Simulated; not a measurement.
Computed with DFT PBE, scalar-relativistic, plane waves, PAW. Settings: cutoff 420 eV, Γ-centred meshes spaced at most about 0.3 Å⁻¹, and about 0.25 Å⁻¹ or finer for metals (2π included), Gaussian smearing. No spin polarisation.

These are static total energies at zero pressure.

Compare these two cells of BeOs3, each relaxed at this level.

A.

```yaml
crystal:
  lattice:
    - [4.76922, 0.00000, 0.00000]
    - [0.00000, 4.76922, 0.00000]
    - [0.00000, 0.00000, 4.76922]
  atoms:
    - { symbol: Be, position: [0.00000, 0.00000, 0.00000] }
    - { symbol: Be, position: [0.50000, 0.50000, 0.50000] }
    - { symbol: Os, position: [0.00000, 0.50000, 0.25000] }
    - { symbol: Os, position: [0.00000, 0.50000, 0.75000] }
    - { symbol: Os, position: [0.25000, 0.00000, 0.50000] }
    - { symbol: Os, position: [0.75000, 0.00000, 0.50000] }
    - { symbol: Os, position: [0.50000, 0.75000, 0.00000] }
    - { symbol: Os, position: [0.50000, 0.25000, 0.00000] }
```

B.

```yaml
crystal:
  lattice:
    - [3.76860, 0.00000, 0.00000]
    - [0.00000, 3.76860, 0.00000]
    - [0.00000, 0.00000, 3.76860]
  atoms:
    - { symbol: Be, position: [0.00000, 0.00000, 0.00000] }
    - { symbol: Os, position: [0.00000, 0.50000, 0.50000] }
    - { symbol: Os, position: [0.50000, 0.00000, 0.50000] }
    - { symbol: Os, position: [0.50000, 0.50000, 0.00000] }
```

Question: Which form is favoured at zero pressure, and by what margin per atom?

Answer: B is lower, by 117 meV/atom. A has the A15 type, space group Pm-3n (No. 223), 13.6 Å³/atom and no gap on its mesh; B has the Cu3Au (L1_2) type, space group Pm-3m (No. 221), 13.4 Å³/atom and no gap. Counting all near atoms (those within 1.25 times the shortest distance at each site; a plus sign parts nearer from farther groups), A has Be 12, Os 2+12 and B has Be 12, Os 12. Even the lower one lies +0.44 eV/atom against the reference forms of the elements (uncorrected), so neither is stable at this level. In A, around Be lie 12 Os at 2.67 Å; around Os lie 2 Os at 2.38 Å, 4 Be at 2.67 Å and 8 Os at 2.92 Å. In B, around Be lie 12 Os at 2.66 Å; Os has 4 Be at 2.66 Å and 8 Os at 2.66 Å. Both come from invented guesses. The lowest form computed isn't among them: it has Be and Os ordered on dhcp sites, space group P-3m1 (No. 164), 13.2 Å³/atom and lies 0.31 eV/atom below the best shown.

These runs have no spin–orbit coupling, which can matter for Os. Cells relaxed within their symmetry can be saddle points. Some structure types and database cells were kept out of the candidates from the start, so a known form may be missing.
